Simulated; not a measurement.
# One slab under several functionals: fcc Ir (110), 5 layers

All-electron LAPW, scalar-relativistic, no spin–orbit coupling; no spin polarisation. Each functional has its own bulk lattice constant and relaxed 1×1 slab, with 16 to 20 Å of vacuum and a dipole correction.

| functional | area (Å²) | γ (J/m²) | Φ (eV) | Δd12 (%) |
| --- | --- | --- | --- | --- |
| LDA | 10.28 | 3.53 | 5.12 | -15.1 |
| PBEsol | 10.38 | 3.35 | 4.87 | -15.1 |
| r²SCAN | 10.46 | ? | ? | -16.1 |

Give the missing entry: row "r²SCAN", column "Φ (eV)".

4.73.

What belongs in the row "r²SCAN", column "γ (J/m²)"?

3.12.

Time and hardware: 9 timed runs behind this needed 27 s to 9.8 min of wall time each (median 4.1 min), on 2 threads of Intel Xeon 6975P-C (Granite Rapids) or Intel Xeon Platinum 8488C (Sapphire Rapids). Shared hosts; development build.
